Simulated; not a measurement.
This run works on a generated trial structure, not on a known crystal.

Input and command of a plane-wave DFT calculation:

```yaml
crystal:
  lattice:
    - [7.20990624, -2.12219935, 0.0]
    - [7.20990624, 2.12219935, 0.0]
    - [-0.97025268, 0.0, 5.13292999]
  atoms:
    - { symbol: Lu, position: [0.329391, 0.329391, 0.28758101] }
    - { symbol: Lu, position: [0.670609, 0.670609, 0.71241899] }
    - { symbol: Si, position: [0.87040597, 0.194161, 0.72346802] }
    - { symbol: Si, position: [0.194161, 0.87040597, 0.72346802] }
    - { symbol: Si, position: [0.805839, 0.12959403, 0.27653198] }
    - { symbol: Si, position: [0.12959403, 0.805839, 0.27653198] }
    - { symbol: "N", position: [0.257038, 0.257038, 0.74321599] }
    - { symbol: "N", position: [0.742962, 0.742962, 0.25678401] }
basis:
  ecutwfc: 420
kpoints:
  mp_grid: { grid: [4, 4, 3] }
hamiltonian:
  xc: pbe
scf:
  occupations: { method: gaussian, width: 0.2 }
  lower_state_search: "off"
output:
  forces: true
  stress: true
  eigenvalues: true
relax:
  adjacent_minimum: "off"
  f_tol: 0.08
  max_steps: 16
  cell: { stress_tol: 0.8 }
```

```bash
dft run input.yaml --threads 1 --pin off --max-ram 2560MiB --backend cpu --events-out ev --progress --plain --runs-dir out
```

Processor: Intel(R) Xeon(R) 6975P-C (Granite Rapids), 1 thread, on a host shared with other jobs.

Problem. How long does it run, and how much memory does it take?

Solution. About 98 s, peak memory 0.53 GiB. It solves 46 bands at 17 k points (after reduction by symmetry) with about 3007 plane waves (on the last cell), in 126 SCF iterations over 17 ionic steps, the closing evaluation included.
